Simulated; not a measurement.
MoTe2 in the CdCl2-type structure at its r2SCAN+rVV10 geometry, run at 2 levels of theory. No spin polarisation and no zero-point or thermal motion; the cell was built from a prototype and may be hypothetical.

The LDA input:
```yaml
crystal:
  lattice:
    - [1.7509539876, 1.0109137561, 7.0687660182]
    - [-1.7509539876, 1.0109137561, 7.0687660182]
    - [0.0, -2.0218275121, 7.0687660182]
  atoms:
    - { symbol: Mo, position: [0.0, 0.0, 0.0] }
    - { symbol: Te, position: [0.2465646676, 0.2465646676, 0.2465646676] }
    - { symbol: Te, position: [0.7534353324, 0.7534353324, 0.7534353324] }
kpoints:
  mp_grid: { grid: [8, 8, 8] }
  band_path:
    path:
      - [0.0, 0.0, 0.0]
      - [0.5, 0.5, 0.5]
      - [0.8196985029, 0.1803014971, 0.5]
      - [0.5, -0.1803014971, 0.1803014971]
      - [0.5, 0.0, 0.0]
      - [0.3401507485, -0.3401507485, 0.0]
      - [0.6598492515, 0.0, 0.3401507485]
      - [0.5, 0.0, 0.5]
      - [0.5, -0.1442411977, 0.1442411977]
      - [0.6918191018, 0.3081808982, 0.5]
    npoints: 1
hamiltonian:
  xc: lda
scf:
  occupations: { method: fermi_dirac, width: 0.02 }
  n_extra_bands: 4
output:
  forces: true
  stress: true
  eigenvalues: true
```

Main results, then, where recorded, the levels near the gap in eV from the Fermi energy (columns number the bands from 0), one row a point of the path (Γ, T, H₂, H₀, L, S₀, S₂, F, H₀–L (0.20), T–H₂ (0.60)):
```
Crystal: 3 atoms, lattice volume = 75.073 Å³
Symmetry: 12 space group operations
Space group: R-3m (ITA 166)
```
```
Basis set: ecut = 420 eV, 1463 PW (Γ), FFT grids on a1−a3, a2−a3, a3
k-points: 65 of 512
SCF 1 converged in 7 iterations: F = -18497.612994 eV  dr2 = 9.48e-9
Free energy (F): -18497.612994 eV
Internal energy: -18497.611542 eV  (E = F + TS)
E sigma→0 (E₀):  -18497.612268 eV
Entropy (-TS):   -0.001451 eV (-0.484 meV/atom)
Fermi energy:    12.536166 eV
--- Forces (eV/Å), atoms counted from 1 ---
  atom   1  Mo      0.00000      0.00000      0.00000
  atom   2  Te      0.00000      0.00000      0.21001
  atom   3  Te      0.00000      0.00000    -0.21001
--- Stress (GPa, compression-positive) ---
       -4.319588       0.000000       0.000000
        0.000000      -4.319588       0.000000
        0.000000       0.000000      -3.467276
  P = ⅓ Tr σ = -4.0355 GPa (-40.355 kbar)
```
```tsv
band_18	band_19	band_20	band_21	band_22	band_23	band_24	band_25
-2.452	-1.558	-1.088	-0.698	-0.698	1.514	1.514	3.519
-2.432	-2.432	-0.693	-0.693	-0.520	1.328	1.328	3.735
-4.593	-3.947	-2.955	-2.786	-0.071	0.466	0.664	2.359
-4.593	-3.947	-2.955	-2.786	-0.071	0.466	0.664	2.359
-4.147	-2.890	-2.257	-1.744	-0.456	0.751	1.259	2.618
-4.681	-3.903	-3.037	-2.778	-0.050	0.471	0.643	2.279
-4.681	-3.903	-3.037	-2.778	-0.050	0.471	0.643	2.279
-3.486	-2.792	-2.374	-1.943	-0.794	0.751	0.992	3.214
-4.448	-3.718	-3.182	-2.850	0.186	0.188	0.766	1.967
-3.424	-3.283	-2.688	-1.723	-0.170	-0.167	1.278	1.839
```

LDA gives no gap: the lowest nominally empty band dips 0.35 eV below the top of the last filled one (its bottom at T–H₂ (0.60 of the way from T), the top at H₀–L (0.20 of the way from H₀)), so the cell is a metal or semimetal at this level.

**Question.** In the first input these blocks are replaced (the band path and keys that only write files left aside):
```yaml
hamiltonian:
  xc: r2scan
```
What comes out?

**Answer.**
```
Basis set: ecut = 500 eV, 1927 PW (Γ), FFT grids on a1−a3, a2−a3, a3
k-points: 65 of 512
SCF 1 converged in 8 iterations: F = -18957.593685 eV  dr2 = 6.37e-9
Free energy (F): -18957.593685 eV
Internal energy: -18957.592464 eV  (E = F + TS)
E sigma→0 (E₀):  -18957.593074 eV
Entropy (-TS):   -0.001222 eV (-0.407 meV/atom)
Fermi energy:    12.833186 eV
--- Forces (eV/Å), atoms counted from 1 ---
  atom   1  Mo      0.00000      0.00000      0.00000
  atom   2  Te      0.00000      0.00000      0.02767
  atom   3  Te      0.00000      0.00000    -0.02767
--- Stress (GPa, compression-positive) ---
        1.261552       0.000000       0.000000
        0.000000       1.261552       0.000000
        0.000000       0.000000       1.134255
  P = ⅓ Tr σ = 1.2191 GPa (12.191 kbar)
```
```tsv
band_18	band_19	band_20	band_21	band_22	band_23	band_24	band_25
-2.624	-1.615	-1.299	-0.818	-0.818	1.508	1.508	3.652
-2.602	-2.602	-0.813	-0.813	-0.573	1.313	1.313	3.879
-4.899	-4.238	-3.213	-3.043	-0.081	0.453	0.737	2.482
-4.899	-4.238	-3.213	-3.043	-0.081	0.453	0.737	2.482
-4.419	-3.140	-2.511	-1.864	-0.605	0.769	1.332	2.812
-4.986	-4.193	-3.297	-3.037	-0.058	0.454	0.717	2.405
-4.986	-4.193	-3.297	-3.037	-0.058	0.454	0.717	2.405
-3.733	-3.038	-2.644	-2.062	-0.951	0.769	1.082	3.438
-4.741	-4.001	-3.447	-3.109	0.179	0.181	0.829	2.066
-3.669	-3.520	-2.903	-1.946	-0.239	-0.147	1.333	1.916
```
With r2SCAN the bands overlap by 0.33 eV (counted from 1, band 23 peaks at H₀–L (0.20 of the way from H₀) and band 24 bottoms out at T–H₂ (0.60 of the way from T)): no gap. The mean pressure at these positions is +1.22 GPa, compression counted positive.

Totals of different functionals can't be compared.

Spin-orbit coupling is left out, which matters wherever the heavy atoms make up the band edges.

Cost: 5 timed runs behind this (inputs of 3 atoms) needed 1.3 to 26 s of wall time each (median 3.1 s), on 2 threads (processor not recorded). For example: LDA single point, 1.3 s; r2SCAN single point, 3.1 s; r2SCAN+rVV10 relaxation, 26 s. The times give a sense of scale, and aren't a controlled comparison. The program was a development build.
